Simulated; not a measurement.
What settings do to one calculation: (10−10) superlattice of 2 and 6 atomic planes of wurtzite GaN and AlN, in-plane a of AlN and c/a of GaN, 16 atoms

unnamed code (PAW, plane waves), atoms fixed. The base input:

```yaml
crystal:
  lattice:
    - [0.000000, 0.000000, 5.073311]
    - [3.113816, 0.000000, 0.000000]
    - [0.000000, 10.891041, 0.000000]
  atoms:
    - { symbol: Ga, position: [0.516604, 0.543460, 0.084535] }
    - { symbol: Ga, position: [0.994914, 0.009588, 0.175597] }
    - { symbol: Al, position: [0.490796, 0.036461, 0.369536] }
    - { symbol: Al, position: [0.499552, 0.526578, 0.592790] }
    - { symbol: Al, position: [0.493933, 0.009211, 0.842430] }
    - { symbol: Al, position: [0.970469, 0.483526, 0.429767] }
    - { symbol: Al, position: [0.002950, 0.995348, 0.673328] }
    - { symbol: Al, position: [0.003773, 0.491349, 0.923950] }
    - { symbol: N, position: [0.395174, 0.021963, 0.160572] }
    - { symbol: N, position: [0.386904, 0.526043, 0.415111] }
    - { symbol: N, position: [0.380450, 0.002485, 0.672909] }
    - { symbol: N, position: [0.385727, 0.524914, 0.924529] }
    - { symbol: N, position: [0.863930, 0.530247, 0.082335] }
    - { symbol: N, position: [0.863834, 0.000136, 0.354031] }
    - { symbol: N, position: [0.873369, 0.500593, 0.590820] }
    - { symbol: N, position: [0.890544, 0.992994, 0.834562] }
kpoints:
  mp_grid: { grid: [3, 4, 1] }
hamiltonian:
  xc: pbesol
scf:
  occupations: { method: fermi_dirac, width: 0.01 }
output:
  forces: true
  eigenvalues: true
  stress: true
  populations: true
```

Command:

```sh
dft run in.yaml --threads 8 --pin off --max-ram 13300MiB --runs-dir r --events-out ev --progress --plain
```

It converged in 8 iterations and 0.9 s of wall time on a shared host; largest force component 5.58 eV/Å, pressure 4.19 GPa. The cutoff was the default, 420 eV. The base isn't a converged reference: it has few k points, and its atoms are unrelaxed. Each run below changes the keys shown and caps the iterations.

```
run                                                       changed         ending  iterations  free energy less the base (meV per atom)  rms change of forces (eV/Å)  change of pressure (GPa)  wall time (s, shared host)
  1        n_extra_bands 4, mixing algorithm broyden, max_iter 60      converged           8                                       0.0                        0.000                      0.00                     0.7 CPU
  2                                        xc revpbe, max_iter 90      converged           8                                other zero                        0.123                      7.04                     0.7 CPU
  3                                   accuracy high, max_iter 100      converged          11                                       0.0                        0.000                      0.00                     0.8 CPU
  4                   width 1.0 eV, n_extra_bands 60, max_iter 50      converged           8                                    -101.4                        0.484                      3.53                     1.1 CPU
  5  dr2_threshold 1e-12, max_iter 60, k points the Γ point alone      converged          13                                     999.4                        1.211                      5.40                     0.4 CPU
  6                                                    max_iter 2  not converged           –                                         –                            –                         –                           –
```

«Other zero»: another functional, charge or dispersion term moves the zero of energy, so the difference says nothing of accuracy.

Which changes leave the result alone, and which of the same physical model moves the forces most?

The forces move by under 0.002 eV/Å in runs 1, 3. Run 5 (dr2_threshold 1e-12, max_iter 60, k points the Γ point alone) moves them most among the runs with the same functional, charge and dispersion term, by 1.211 eV/Å.

Why did some runs give no result?

- run 6: did not converge after 2 iterations: dr2 = 3.97e-2 (threshold 1.00e-7), under the density mixer `msr1`, which `scf.mixing.algorithm: auto` chose by the deck's other keys (type `scf.mixing.algorithm: msr1` to keep it);

Hardware used for the timed runs behind this: 8 threads of Intel Xeon 6975P-C. The machines were shared, and the program was a development build.
